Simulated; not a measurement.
input.yaml

```yaml
crystal:
  lattice:
    - [2.6230706518, 0.0, 0.0]
    - [-1.3115353259, 2.2716458204, 0.0]
    - [0.0, 0.0, 8.5696563155]
  atoms:
    - { symbol: Ir, position: [1.0, 1.0, 1.0] }
    - { symbol: Ir, position: [1.0, 1.0, 0.5] }
    - { symbol: Ir, position: [0.3333333333, 0.6666666667, 0.25] }
    - { symbol: Ir, position: [0.6666666667, 0.3333333333, 0.75] }
hamiltonian:
  xc: lda
  pseudopotentials:
    kind: paw
    paw:
      Ir: "pseudopotentials/Ir.paw"
basis:
  ecutwfc: 420
  fft_grid_basis: typed
kpoints:
  mp_grid: { grid: [15, 15, 4], shift: [0, 0, 0] }
magnetization:
  spin_polarized: false
scf:
  occupations: { method: fermi_dirac, width: 0.1 }
  lower_state_search: "off"
output:
  stress: true
  write_density: true
  write_potential: true
  elf: true
  volumetric_format: npy
```

and its output:

```
Warning: the record states the generating functional pbe (its physics header spells it `PBE`), which answers neither for hamiltonian.xc's functional nor for the lda family's — results may be inconsistent (PPs are generated against a specific XC)
Engine: dft, aarch64-unknown-linux-gnu
Pseudopotentials: kind: paw
Pseudopotential: Ir, paw, valence charge 17, recommended cutoff 420 eV (normal) 
Functional definition: SPW92
  exchange = slater_x
  correlation = pw_c
Crystal: 4 atoms, lattice volume = 51.064 Å³
Basis set: ecut = 420 eV, 1019 PW (Γ)
Bands: 41, of which v1, the nominal top of the filled ones, is band 34 counted from 1 (33 counted from 0)
Symmetry: 24 space group operations
Space group: P63/mmc (ITA 194), of the structure as read, at distance tolerance 3.7e-5 Å
k-points: 81 of 900
Non-local potential: Ir, projectors of the file, l = 0: 3, l = 1: 2, l = 2: 2, l = 3: 1
PAW form: soft (Blöchl's): semilocal exchange-correlation on the pseudo side does not see the compensation charge
PAW frozen core: Ir, regenerated for the run's functional, and the local potential with it (the file was generated under x = pbe(κ = 0.804, μ = 0.2195149727645171), c = pbe(β = 0.06672455060314922))
PAW one-centre angular grid: Ir, 590 points (default); XC on 64 Gauss nodes
Initial density: superposition of atomic densities (neutral atoms: chi_scale 0, normalization atom), corrected by the library's trained network
Initial wavefunctions: pseudopotential atomic-orbital guess
Functional: x = slater, c = lda
SCF iter   1: F=—  HF=-46652.977419 eV  |F-HF|=—  |Δ(HF+E_count)|=         —  Δρ=8.86e-3  dr2=9.65e-3  ethr=1.77e-3  ⟨swp⟩=6.0  Hψ=11923  notcnv=0  defer=6
SCF iter   2: F=—  HF=-46652.978532 eV  |F-HF|=—  |Δ(HF+E_count)|=   1.11e-3  Δρ=4.88e-3  dr2=2.93e-3  ethr=1.42e-5  ⟨swp⟩=2.0  Hψ=4618  notcnv=0  defer=6
SCF iter   3: F=—  HF=-46652.978710 eV  |F-HF|=—  |Δ(HF+E_count)|=   1.78e-4  Δρ=3.32e-4  dr2=3.54e-5  ethr=4.31e-6  ⟨swp⟩=2.1  Hψ=4798  notcnv=0  defer=6
SCF iter   4: F=—  HF=-46652.978705 eV  |F-HF|=—  |Δ(HF+E_count)|=   4.75e-6  Δρ=5.16e-5  dr2=1.91e-6  ethr=5.21e-8  ⟨swp⟩=2.2  Hψ=4383  notcnv=0  defer=6
SCF iter   5: F=—  HF=-46652.978705 eV  |F-HF|=—  |Δ(HF+E_count)|=   4.53e-7  Δρ=1.43e-5  dr2=2.10e-7  ethr=2.81e-9  ⟨swp⟩=2.6  Hψ=4848  notcnv=0  defer=6
SCF iter   6: F=-46652.978705 eV  HF=-46652.978705 eV  |F-HF|=6.43e-9  |Δ(HF+E_count)|=   3.85e-8  Δρ=3.10e-6  dr2=7.99e-9  ethr=1.47e-10  ⟨swp⟩=8.5  Hψ=19412  notcnv=0
SCF 1 converged in 6 iterations: F = -46652.978705 eV  dr2 = 7.99e-9
SCF converged after 6 iterations
Free energy (F): -46652.978705 eV
Harris-Foulkes:  -46652.978705 eV  (|F-HF|=6.43e-9)
Internal energy: -46652.875836 eV  (E = F + TS)
E sigma→0 (E₀):  -46652.927271 eV
Entropy (-TS):   -0.102869 eV (-25.717 meV/atom)
Fermi energy:    28.989406 eV
--- Per-component energies (eV) ---
  E_band       = -150.302696
  E_kinetic    = 2517.270020
  E_local      = -3812.796614  (includes V_loc(G=0)·N_el)
  E_nonlocal   = 321.080687
  E_hartree    = 1495.641735
  E_xc         = -1074.699171
  E_vxc        = -1211.264051  (∫ρ·V_xc dr)
  E_paw        = -35815.504628  (= ΣΔE_a)
  E_vpaw       = -955.876188  (= ΣTr[D̂ρ^β])
  E_aug_tail   = 0.000225  (compensation charges beyond the density's cutoff)
  E_ewald      = -10285.514498
  E_core_change = 1.646409  (= ΣΔE_core)
  E_smearing   = -0.102869  (= −TS)
  E_closure    = 0.000000  (closes the sum)
  Σ components = -46652.978705   (vs F -46652.978705, Δ=0.00e0)
--- Stress (GPa, compression-positive) ---
       40.982022       0.000000      -0.000000
        0.000000      40.982022      -0.000000
       -0.000000       0.000000      41.420278
  P = ⅓ Tr σ = 41.1281 GPa (411.281 kbar)
--- Band table (eV; the first three rows and the last of 81) ---
  k-point 0: bands = ["-64.3021", "-64.2601", "-64.2347", "-64.1924", "-21.7207", "-21.1688", "-21.1675", "-20.7437", "-20.7437", "-20.6839", "-20.6839", "-20.6423", "-20.6423", "-20.5841", "-20.5816", "-20.5816", "16.6905", "19.0548", "19.1024", "19.6924", "23.8579", "23.9103", "24.2777", "24.2777", "24.3667", "24.3667", "24.3765", "24.8866", "24.8866", "25.0737", "25.0737", "26.8826", "26.8826", "27.7563", "27.7563", "27.9854", "28.6063", "28.6063", "29.8394", "29.8394", "37.1671"]
  k-point 1: bands = ["-64.2981", "-64.2714", "-64.2233", "-64.1964", "-21.6796", "-21.3831", "-20.9487", "-20.7381", "-20.7381", "-20.6995", "-20.6995", "-20.6298", "-20.6266", "-20.6266", "-20.5874", "-20.5874", "16.8868", "18.2544", "19.5942", "19.7151", "23.8020", "24.2748", "24.3390", "24.3390", "24.4346", "24.4346", "24.5945", "24.7902", "24.7902", "24.9573", "24.9573", "27.0359", "27.0359", "27.3152", "27.6476", "27.6476", "28.8016", "28.8016", "29.6691", "29.6691", "38.0147"]
  k-point 2: bands = ["-64.2871", "-64.2871", "-64.2075", "-64.2075", "-21.5618", "-21.5618", "-20.7588", "-20.7588", "-20.7221", "-20.7221", "-20.7221", "-20.7221", "-20.6037", "-20.6037", "-20.6037", "-20.6037", "17.4448", "17.4448", "19.7358", "19.7358", "24.0274", "24.0274", "24.4802", "24.4802", "24.4802", "24.4802", "24.7414", "24.7414", "24.7414", "24.7414", "25.9052", "25.9052", "27.3615", "27.3615", "27.3615", "27.3615", "29.2476", "29.2476", "29.2476", "29.2476", "39.9089"]
  k-point 80: bands = ["-64.1798", "-64.1798", "-64.1546", "-64.1546", "-21.4559", "-21.4559", "-21.4270", "-21.4270", "-21.2537", "-21.2537", "-21.2385", "-21.2385", "-20.8929", "-20.8929", "-20.8695", "-20.8695", "21.3363", "21.3363", "22.0437", "22.0437", "22.6213", "22.6213", "22.9438", "22.9438", "24.1883", "24.1883", "24.1885", "24.1885", "26.2246", "26.2246", "27.2921", "27.2921", "29.2896", "29.2896", "29.6562", "29.6562", "34.8585", "34.8585", "35.6948", "35.6948", "36.2848"]
```

Timing: the run behind this (4 atoms in its input) took 4.2 s (wall time) on 2 threads (processor not recorded). The program was a development build.
